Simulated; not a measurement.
The elements of this relaxed trial crystal are hidden behind letters.

```
lattice vectors (Å)
   3.9239    0.0000    0.0000
  -1.9619    3.3982    0.0000
   0.0000    0.0000    9.8770
fractional positions
X 0.0000 0.0000 0.0058
Z 0.6667 0.3333 0.6890
Z 0.3333 0.6667 0.3233
Q 0.3333 0.6667 0.5774
Q 0.0000 0.0000 0.2143
Q 0.6667 0.3333 0.9453
```

Computed with DFT PBE, scalar-relativistic, plane waves, PAW. Settings of the last relaxation (6-atom cell): 420 eV, 12×12×4 k points, Gaussian smearing of 0.02 eV, no spin polarisation.

| Property | Result |
| --- | --- |
| Space group | P3m1 (No. 156) |
| Conventional cell | a = 3.924 Å, c = 9.877 Å |
| Volume per atom | 21.95 Å³ |
| Density | 4.16 g/cm³ |
| Energy over the elements | −0.658 eV/atom |
| Gap on the 12×12×4 mesh of the 6-atom cell | 1.54 eV |

Energies are uncorrected and count from the elements' standard states at the same level.

Question: X is an s-block element of period 2, Z is a d-block element of period 5 and Q is a p-block element of period 3. Which elements are they?

Answer: X = Be, Z = Cd, Q = S, so the formula is BeCd2S3. Density times volume gives a mean mass of 4.16 × 21.95/1.6605 = 55.0 u per atom, and this set has 55.0 u. Be is surrounded by 1 S at 2.06 Å and 3 S at 2.34 Å; Cd on its first site is surrounded by 4 S at 2.52–2.53 Å; S on its first site has 4 Cd at 2.51–2.52 Å; 3 more sites not described. Other sets within the hints have nearly the same mass, so mass alone doesn't settle it; this one was computed.

Kohn–Sham gaps at this level usually fall short of measured ones. Symmetry constrained the relaxation, so the result can be a saddle point. Another cell of the same search, in Cmc2_1, lies 110 meV/atom lower, so this cell isn't the stable form at this level.

Time and hardware: 3 of the runs behind this (PBE cell relaxation; inputs of 6 to 12 atoms) needed 18 s to 4.8 min of wall time each, on one thread of Intel Xeon at 2.7 GHz. Launch command: `dft run input.yaml --threads 1 --pin off --max-ram 2560MiB --backend cpu --events-out ev --progress --plain --runs-dir out`. The hosts were shared, and the program was a development build.
